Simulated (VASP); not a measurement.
# Si5H3C in VASP: single point with PBE

Aim: the single point of Si5H3C with PBE.

Everything below comes from runs of VASP 6.6.1. Logs are shortened: lines on timing, memory, paths and dates and some standing lists are left out, and cuts for length are marked.

## 1. The structure

The cell holds a slab with vacuum, 18 atoms: a = 3.868 Å, b = 3.868 Å, c = 31.942 Å, α = 90.00°, β = 90.00°, γ = 120.00°.

The cell was built by a generator and needn't be a form met in nature.

## 2. Single point, PBE

The input, INCAR:

```
SYSTEM = Si5H3C
ALGO = Fast ; DIPOL = 0.5 0.5 0.500
EDIFF = 1E-7 ; ENCUT = 520
GGA = PE ; IDIPOL = 3
ISIF = 2 ; ISMEAR = 0
LASPH = .TRUE. ; LCHARG = .TRUE.
LDIPOL = .TRUE. ; LELF = .TRUE.
LREAL = Auto ; LVACPOTAV = .TRUE.
LVHAR = .TRUE. ; LWAVE = .FALSE.
NBANDS = 42 ; NELM = 100
PREC = Accurate ; SIGMA = 0.03
```

The input, KPOINTS:

```
k-points
0
G
  12 12 1
  0 0 0
```

The input, POSCAR:

```
Si5H3C
1.0
    3.8678263114     -0.0000000290      0.0000000000
   -1.9339131306      3.3496358576      0.0000000000
    0.0000000000      0.0000000000     31.9417460230
Si C H
10 2 6
Direct
    0.0000000000      0.0000000000      0.2900102349
    0.6666666667      0.3333333333      0.3148404149
    0.6666666667      0.3333333333      0.3888510102
    0.3333333333      0.6666666667      0.4135388627
    0.3333333333      0.6666666667      0.4876514743
    0.0000000000      0.0000000000      0.5123488980
    0.0000000000      0.0000000000      0.5864615367
    0.6666666667      0.3333333333      0.6111493689
    0.6666666667      0.3333333333      0.6851600180
    0.3333333333      0.6666666667      0.7099901405
    0.3333333333      0.6666666667      0.7700192467
    0.0000000000      0.0000000000      0.2299810548
    0.6186578100      0.7141850682      0.7823119730
    0.2858149318      0.9044727418      0.7823119730
    0.0955272582      0.3813421900      0.7823119730
   -0.2853262758     -0.0475231500      0.2176883227
    0.0475231500     -0.2378031258      0.2176883227
    0.2378031258      0.2853262758      0.2176883227
```

Potentials or basis: VASP PAW PBE potentials, release 64 (Si, C, H).

Command:

```bash
cat potpaw_PBE.64/Si/POTCAR potpaw_PBE.64/C/POTCAR potpaw_PBE.64/H/POTCAR > POTCAR
mpirun -np 1 vasp_std > vasp.out
```

OUTCAR:

```text
SYSTEM = Si5H3C
   EDIFF = 1E-7
   ENCUT = 520
   GGA = PE
   ISIF = 2
   ISMEAR = 0
   LASPH = .TRUE.
   LREAL = Auto
   NELM = 100
   PREC = Accurate

 ion  position               nearest neighbor table
   1  0.000  0.000  0.290-  12 1.92   2 2.37   2 2.37   2 2.37
   2  0.667  0.333  0.315-   3 2.36   1 2.37   1 2.37   1 2.37
   3  0.667  0.333  0.389-   2 2.36   4 2.37   4 2.37   4 2.37
   4  0.333  0.667  0.414-   5 2.37   3 2.37   3 2.37   3 2.37
   5  0.333  0.667  0.488-   4 2.37   6 2.37   6 2.37   6 2.37
   6  0.000  0.000  0.512-   7 2.37   5 2.37   5 2.37   5 2.37
   7  0.000  0.000  0.586-   6 2.37   8 2.37   8 2.37   8 2.37
   8  0.667  0.333  0.611-   9 2.36   7 2.37   7 2.37   7 2.37
   9  0.667  0.333  0.685-   8 2.36  10 2.37  10 2.37  10 2.37
  10  0.333  0.667  0.710-  11 1.92   9 2.37   9 2.37   9 2.37
  11  0.333  0.667  0.770-  14 1.10  15 1.10  13 1.10  10 1.92
  12  0.000  0.000  0.230-  18 1.10  16 1.10  17 1.10   1 1.92
  13  0.619  0.714  0.782-  11 1.10
  14  0.286  0.904  0.782-  11 1.10
  15  0.096  0.381  0.782-  11 1.10
  16  0.715  0.952  0.218-  12 1.10
  17  0.048  0.762  0.218-  12 1.10
  18  0.238  0.285  0.218-  12 1.10

  LATTYP: Found a hexagonal cell.
 ALAT       =     3.8678263114
 C/A-ratio  =     8.2583196481

  Lattice vectors:

 A1 = (   3.8678263114,  -0.0000000290,   0.0000000000)
 A2 = (  -1.9339131306,   3.3496358576,   0.0000000000)
 A3 = (   0.0000000000,   0.0000000000,  31.9417460230)

Analysis of symmetry for initial positions (statically):
=====================================================================
 Subroutine PRICEL returns:
 Original cell was already a primitive cell.

 Routine SETGRP: Setting up the symmetry group for a
 hexagonal supercell.

 Subroutine GETGRP returns: Found  6 space group operations
 (whereof  3 operations were pure point group operations)
 out of a pool of 24 trial point group operations.

The static configuration has the point symmetry C_3 .
 The point group associated with its full space group is S_6 .

Analysis of symmetry for dynamics (positions and initial velocities):
=====================================================================
 Subroutine PRICEL returns:
 Original cell was already a primitive cell.

 Routine SETGRP: Setting up the symmetry group for a
 hexagonal supercell.

 Subroutine GETGRP returns: Found  6 space group operations
 (whereof  3 operations were pure point group operations)
 out of a pool of 24 trial point group operations.

The dynamic configuration has the point symmetry C_3 .
 The point group associated with its full space group is S_6 .

 Subroutine INISYM returns: Found  6 space group operations
 (whereof  3 operations are pure point group operations),
 and found     1 'primitive' translations

----------------------------------------------------------------------------------------

                                     Primitive cell

  volume of cell :     413.8312

  direct lattice vectors                    reciprocal lattice vectors
     3.867826311 -0.000000029  0.000000000     0.258543152  0.149269956  0.000000000
    -1.933913131  3.349635858  0.000000000     0.000000002  0.298539915  0.000000000
     0.000000000  0.000000000 31.941746023     0.000000000  0.000000000  0.031306992

  length of vectors
     3.867826311  3.867826311 31.941746023     0.298539915  0.298539915  0.031306992

  position of ions in fractional coordinates (direct lattice)
     0.000000000  0.000000000  0.290010235
     0.666666667  0.333333333  0.314840415
     0.666666667  0.333333333  0.388851010
     0.333333333  0.666666667  0.413538863
     0.333333333  0.666666667  0.487651474
     0.000000000  0.000000000  0.512348898
[... 10 lines left out ...]
     0.047523150  0.762196874  0.217688323
     0.237803126  0.285326276  0.217688323

  ion indices of the primitive-cell ions
   primitive index   ion index
                 1           1
                 2           2
                 3           3
                 4           4
                 5           5
                 6           6
[... 10 lines left out ...]
                17          17
                18          18

----------------------------------------------------------------------------------------

 KPOINTS: k-points

Automatic generation of k-mesh.
 Grid dimensions read from file:
 generate k-points for:   12   12    1

 Generating k-lattice:

  Cartesian coordinates                     Fractional coordinates (reciprocal lattice)
     0.021545263  0.012439163  0.000000000     0.083333333  0.000000000  0.000000000
     0.000000000  0.024878326  0.000000000     0.000000000  0.083333333  0.000000000
     0.000000000  0.000000000  0.031306992     0.000000000  0.000000000  1.000000000

  Length of vectors
     0.024878326  0.024878326  0.031306992

  Shift w.r.t. Gamma in fractional coordinates (k-lattice)
     0.000000000  0.000000000  0.000000000

 Subroutine IBZKPT returns following result:
 ===========================================

 Found     26 irreducible k-points:

 Following reciprocal coordinates:
            Coordinates               Weight
  0.000000  0.000000  0.000000      1.000000
  0.083333  0.000000  0.000000      6.000000
  0.166667  0.000000  0.000000      6.000000
  0.250000  0.000000  0.000000      6.000000
  0.333333  0.000000  0.000000      6.000000
  0.416667  0.000000  0.000000      6.000000
[... 16 lines left out ...]
  0.250000  0.250000  0.000000      6.000000
  0.333333  0.250000  0.000000      6.000000
 [... further k-points ...]
   k-points           NKPTS =     26   k-points in BZ     NKDIM =     26   number of bands    NBANDS=     42
   number of dos      NEDOS =    301   number of ions     NIONS =     18
   total plane-waves  NPLWV = 216000
   dimension x,y,z NGX =    30 NGY =   30 NGZ =  240
   dimension x,y,z NGXF=    60 NGYF=   60 NGZF=  480
   ions per type =              10   2   6
   NGX,Y,Z   is equivalent  to a cutoff of  12.89, 12.89, 12.49 a.u.
   NGXF,Y,Z  is equivalent  to a cutoff of  25.79, 25.79, 24.98 a.u.
 SYSTEM =  Si5H3C
   PREC   = accura    normal or accurate (medium, high low for compatibility)
   ISTART =      0    job   : 0-new  1-cont  2-samecut
   ICHARG =      2    charge: 1-file 2-atom 10-const
   ISPIN  =      1    spin polarized calculation?
   LNONCOLLINEAR =      F non collinear calculations
   LSORBIT =      F    spin-orbit coupling
   LASPH  =      T    aspherical Exc in radial PAW
   ENCUT  =  520.0 eV  38.22 Ry    6.18 a.u.   7.19  7.19 59.39*2*pi/ulx,y,z
   NELM   =    100;   NELMIN=  2; NELMDL= -5     # of ELM steps
   EDIFF  = 0.1E-06   stopping-criterion for ELM
   LREAL  =      T    real-space projection
   EDIFFG = 0.1E-05   stopping-criterion for IOM
   NSW    =      0    number of steps for IOM
   IBRION =     -1    ionic relax: 0-MD 1-quasi-New 2-CG
   NFREE  =      0    steps in history (QN), initial steepest desc. (CG)
   ISIF   =      2    stress and relaxation
   ISYM   =      2    0-nonsym 1-usesym 2-fastsym
   POTIM  = 0.5000    time-step for ionic-motion
   TEBEG  =    0.0;   TEEND  =   0.0 temperature during run
   PSTRESS=    0.0 pullay stress
   NELECT =      54.0000    total number of electrons
   NUPDOWN=      -1.0000    fix difference up-down
   EMIN   =  10.00;   EMAX   =-10.00  energy-range for DOS
   EFERMI =   0.00;   METHOD = LEGACY
   ISMEAR =     0;   SIGMA  =   0.03  broadening in eV -4-tet -1-fermi 0-gaus
   EFERMI_NEDOS =   21; number of points for ismear=-14 and -15
   IALGO  =     68    algorithm
   IMIX   =      4    mixing-type and parameters
     AMIX     =   0.40;   BMIX     =  1.00
     AMIX_MAG =   1.60;   BMIX_MAG =  1.00
  volume/ion in A,a.u.               =      22.99       155.15
  Fermi-wavevector in a.u.,A,eV,Ry     =   0.830357  1.569148  9.381125  0.689493
  Thomas-Fermi vector in A             =   1.943061
   LORBIT       =      0    0 simple, 1 ext, 2 COOP (PROOUT), +10 PAW based schemes
   GGA     = PE    functional components
   LHFCALC =     F    Hartree Fock is set to
   AEXX    =    0.0000 exact exchange contribution
   IVDW    =     0    specifies the selected vdW correction
   LEPSILON=     F    determine dielectric tensor
   LRPA    =     F    only Hartree local field effects (RPA)
 non-spin polarized calculation
 RMM-DIIS sequential band-by-band and
 Gauss-broadening in eV      SIGMA  =   0.03
  energy-cutoff  :      520.00
  volume of cell :      413.83
 maximum number of plane-waves:     11193
 NGX is ok and might be reduce to    30
   NGX = 15   NGY = 15   NGZ =119

 number of electron      54.0000007 magnetization

 dipolmoment           0.000000      0.000000     -0.000060 electrons x Angstroem

 Free energy of the ion-electron system (eV)
  ---------------------------------------------------
  ext. energy  EPLUGINS =         0.00000000
  ---------------------------------------------------
  free energy    TOTEN  =       -94.48819316 eV

  energy without entropy =      -94.48819316  energy(sigma->0) =      -94.48819316

 E-fermi :   1.5385     XC(G=0):  -5.9875

 val. band max:        1.3913541414   @ k =   0.0000   0.0000   0.0000
 cond. band min:       2.2863788008   @ k =   0.4167   0.0000   0.0000
 fundamental gap:      0.8950246595
 Fermi energy:         1.5385247335

 k-point     1 :       0.0000    0.0000    0.0000
  band No.  band energies     occupation
      1     -12.3255      2.00000
      2     -12.3247      2.00000
      3     -10.2288      2.00000
      4      -9.8609      2.00000
      5      -9.3157      2.00000
      6      -8.7095      2.00000
[... 31 lines left out ...]
     38       4.6387      0.00000
     39       4.8592      0.00000

 k-point     2 :       0.0833    0.0000    0.0000
  band No.  band energies     occupation
      1     -12.2915      2.00000
      2     -12.2907      2.00000
      3     -10.1501      2.00000
      4      -9.7840      2.00000
      5      -9.2408      2.00000
      6      -8.6354      2.00000
[... 31 lines left out ...]
     38       4.7972      0.00000
     39       4.8233      0.00000

 k-point     3 :       0.1667    0.0000    0.0000
  band No.  band energies     occupation
      1     -12.1955      2.00000
      2     -12.1946      2.00000
      3      -9.9159      2.00000
      4      -9.5556      2.00000
      5      -9.0187      2.00000
      6      -8.4157      2.00000
[... 31 lines left out ...]
     38       5.3306      0.00000
     39       5.5181      0.00000

 k-point     4 :       0.2500    0.0000    0.0000
  band No.  band energies     occupation
      1     -12.0566      2.00000
      2     -12.0557      2.00000
      3      -9.5332      2.00000
      4      -9.1835      2.00000
      5      -8.6591      2.00000
      6      -8.0614      2.00000
[... 31 lines left out ...]
     38       5.4237      0.00000
     39       5.8053      0.00000
[... 754 lines left out ...]
     38       5.6515      0.00000
     39       5.9183      0.00000

 k-point    23 :       0.2500    0.2500    0.0000
  band No.  band energies     occupation
      1     -11.7504      2.00000
      2     -11.7496      2.00000
      3      -8.2547      2.00000
      4      -7.9657      2.00000
      5      -7.5267      2.00000
      6      -6.9928      2.00000
[... 31 lines left out ...]
     38       6.1183      0.00000
     39       6.2643      0.00000

 k-point    24 :       0.3333    0.2500    0.0000
  band No.  band energies     occupation
      1     -11.6898      2.00000
      2     -11.6889      2.00000
      3      -7.6769      2.00000
      4      -7.4782      2.00000
      5      -7.1919      2.00000
      6      -6.8604      2.00000
[... 31 lines left out ...]
     38       6.3946      0.00000
     39       6.5071      0.00000

 [... further k-points ...]

 [bands above 39 left out]

------------------------ aborting loop because EDIFF is reached ----------------------------------------

  FORCE on cell =-STRESS in cart. coord.  units (eV):
  Direction    XX          YY          ZZ          XY          YZ          ZX
  --------------------------------------------------------------------------------------
  -------------------------------------------------------------------------------------
  Total        0.5363327      0.5363327     -0.1276409      0.0000001      0.0000000      0.0000000
  in kB        2.0764509      2.0764509     -0.4941708      0.0000003      0.0000000      0.0000000
  external PRESSURE =       1.2195770 kB  Pullay stress =       0.0000000 kB

 VOLUME and BASIS-vectors are now :
 -----------------------------------------------------------------------------
  energy-cutoff  :      520.00
  volume of cell :      413.83
      direct lattice vectors                 reciprocal lattice vectors
     3.867826311 -0.000000029  0.000000000     0.258543152  0.149269956  0.000000000
    -1.933913131  3.349635858  0.000000000     0.000000002  0.298539915  0.000000000
     0.000000000  0.000000000 31.941746023     0.000000000  0.000000000  0.031306992

 POSITION                                       TOTAL-FORCE (eV/Angst)
 -----------------------------------------------------------------------------------
      0.00000      0.00000      9.26343         0.000000      0.000000      0.002482
      1.93391      1.11655     10.05655         0.000000      0.000000     -0.000807
      1.93391      1.11655     12.42058         0.000000     -0.000000     -0.001057
      0.00000      2.23309     13.20915         0.000000      0.000000     -0.001511
      0.00000      2.23309     15.57644         0.000000     -0.000000     -0.003112
      0.00000      0.00000     16.36532         0.000000      0.000000      0.003112
[... 10 lines left out ...]
     -1.29021      2.55308      6.95335         0.013997     -0.017540     -0.007355
      0.36798      0.95574      6.95335         0.008191      0.020892     -0.007355
 -----------------------------------------------------------------------------------
    total drift:                                0.000000     -0.000000     -0.002772

  FREE ENERGIE OF THE ION-ELECTRON SYSTEM (eV)
  ---------------------------------------------------
  free  energy   TOTEN  =       -94.4881931596 eV

  energy  without entropy=      -94.4881931596  energy(sigma->0) =      -94.48819316

 vacuum level on the upper side and lower side of the slab         5.229         5.230
```

It took 15 min on 1 thread of Intel Xeon Platinum 8488C (Sapphire Rapids), shared host; peak memory 0.63 GiB.

What came out:

```yaml
Free_energy: -94.4882 eV
Largest_force: 0.024 eV/Å
Band_gap_on_the_k_mesh: 0.90 eV, indirect (least direct gap 1.54 eV)
Ionisation_potential_of_the_upper_face: 3.84 eV
```

Forces in eV/Å, atoms in the order of the input:
```
Si   0.000  0.000  0.002
Si   0.000  0.000 -0.001
Si   0.000  0.000 -0.001
Si   0.000  0.000 -0.002
Si   0.000  0.000 -0.003
Si   0.000  0.000  0.003
Si   0.000  0.000  0.002
Si   0.000  0.000  0.001
Si   0.000  0.000  0.001
Si   0.000  0.000 -0.002
C    0.000  0.000 -0.021
C    0.000  0.000  0.021
H    0.022  0.003  0.007
H   -0.014  0.018  0.007
H   -0.008 -0.021  0.007
H   -0.022 -0.003 -0.007
H    0.014 -0.018 -0.007
H    0.008  0.021 -0.007
```

A hybrid or GW would open this gap; PBE tends to underestimate it.
